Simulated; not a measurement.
## zincblende-structured ErP

The computed numbers are results of PBE, scalar-relativistic (collinear spin) in a plane-wave PAW code at 420 eV, Γ-centred 10×10×10 mesh, 0.05 eV Gaussian smearing; PAW files: the program's generated set soft_2.

```xyz
2
Lattice="0.0000 3.1348 3.1348 3.1348 0.0000 3.1348 3.1348 3.1348 0.0000" Properties=species:S:1:pos:R:3 pbc="T T T"
Er    0.0000    0.0000    0.0000
P     1.5674    1.5674    1.5674
```

This is a trial structure: such lanthanide and actinide compounds mostly take the rock-salt structure.

Magnetic state: ferromagnetic, site spin moments Er 2.78; P 0.12 μB.

Cell and atoms are those of this level's equilibrium.

Path: Γ–X–U | K–Γ–L–W–X, with Γ = (0.000, 0.000, 0.000), X = (-0.500, -0.500, 0.000), U = (-0.375, -0.375, 0.250), K = (-0.375, 0.000, 0.375), L = (0.000, 0.000, 0.500), W = (-0.500, -0.250, 0.250) in reciprocal vectors of the calculation's cell.

Is it a metal or an insulator, and if it has a gap, where are the band edges on this path?

An insulator with a gap of 0.29 eV on the path, the valence band topping at X and the conduction band bottoming between W and X; the smallest direct gap is 0.29 eV.

Levels between -3 and 5 eV from the Fermi level at the path's named points:
| point | spin | below E_F (eV) | above E_F (eV) |
| --- | --- | --- | --- |
| Γ | up | -2.46 -2.46 -2.46 -2.43 -0.88 -0.88 -0.88 | 2.83 3.72 3.72 |
| Γ | down | -1.24 -1.24 -1.24 -1.13 -0.60 -0.60 -0.60 | 0.22 0.22 0.22 2.95 3.99 3.99 |
| X | up | -2.68 -2.44 -2.41 -2.40 -2.10 -0.15 -0.14 | 1.69 3.37 4.99 4.99 |
| X | down | -2.26 -1.14 -1.08 -1.06 -1.04 -0.30 -0.13 | 0.16 0.40 0.51 1.84 3.60 |
| U and K | up | -2.57 -2.43 -2.42 -2.40 -1.78 -0.85 -0.26 | 1.92 3.69 4.07 |
| U and K | down | -1.87 -1.15 -1.11 -1.08 -1.04 -0.66 -0.27 | 0.16 0.25 0.41 2.10 3.94 4.35 |
| L | up | -2.52 -2.43 -2.43 -2.41 -1.94 -0.60 -0.60 | 3.65 4.13 4.13 |
| L | down | -1.91 -1.15 -1.15 -1.08 -1.05 -0.45 -0.45 | 0.19 0.25 0.25 3.89 4.41 4.41 |
| W | up | -2.55 -2.42 -2.42 -2.40 -1.42 -1.33 -0.19 | 1.78 3.47 4.61 |
| W | down | -1.64 -1.27 -1.10 -1.07 -1.07 -0.83 -0.22 | 0.16 0.25 0.41 1.96 3.74 4.90 |

Formal charges Er³⁺, P³⁻ leave Er³⁺ with an open 4f¹¹ shell. A part-filled shell gives a gap only if something splits it: here exchange and the crystal field leave a filled sub-band, and the gap is 0.29 eV.

Semilocal functionals without a U place occupied f levels too high and empty ones too low, so gaps that touch them come out too small. These numbers lack spin–orbit coupling. The run wasn't fully tested for a lower electronic state. Site moments are of spin, integrated over atomic spheres. The moments were started parallel, and the real magnetic order may be another.

The state of the open shells isn't shown to be the lowest, and forces and pressures are less sure for it.

Run time: the run behind this (2 atoms in its input, 3 SCF iterations) needed 24 s of wall time on 2 threads of Arm Neoverse V2, with a peak memory of 0.47 GiB. Launch command: `dft run input.yaml --threads 2 --pin off --max-ram 2662MiB --backend cpu --events-out ev --progress --plain --runs-dir out`. The host was shared, and the program was a development build.
